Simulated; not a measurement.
This input for LuH2, relaxed from a ThH2-type start to space group Fm-3m (read at 0.02 Å) was spoiled on purpose:

```yaml
crystal:
  lattice:
    - [-1.774631267474, 1.774631267474, 2.509707606673]
    - [1.774631267474, -1.774631267474, 2.509707606673]
    - [1.774631267474, 1.774631267474, -2.509707606673]
  atoms:
    - { symbol: Lu, position: [0.0, 0.0, 0.0] }
    - { symbol: H, position: [0.75, 0.25, 0.5] }
    - { symbol: H, position: [0.25, 0.75, 0.5] }
basis:
  ecutwfc: 420
  ecutrho_ratio: 4
kpoints:
  mp_grid: { grid: [14, 14, 14] }
hamiltonian:
  xc: pbe
scf:
  max_iter: 75
output:
  forces: true
  stress: true
```

Launched as:
```sh
dft run input.yaml --threads 2 --pin off --max-ram 2662MiB --backend cpu --events-out ev --progress --plain --runs-dir out
```

Q: What is wrong with it?

A: No occupation method. Against the sound input: scf.occupations: {"method": "gaussian", "width": 0.05} → null (the cap on iterations is only a precaution).

What the program printed:

```
Error: YAML parse error: `scf.occupations.method` is required: fixed only where the cell keeps a band gap throughout the run, explicit beside scf.occupations.values (under evaluate: without them), else a smearing such as fermi_dirac (scf.occupations.width is optional; its entry in the input reference gives the default)
```

The input was refused before any iteration. It ran for 0.02 s on 2 threads of Arm Neoverse V1, on a shared host, peak memory 0.022 GiB. The run before the change (PBE, 420 eV, 14×14×14 mesh) gave:

```tsv
run	P (GPa)	gap on the mesh (eV)	cell moment (μB)	largest force component (eV/Å)
sound	0.0	metal	–	0.000
```

The start was a prototype's sites filled with these elements; the Crystallography Open Database holds the compound in this structure.

Of that run: The cell is a metal with an odd number of electrons, and spin polarisation wasn't tried.
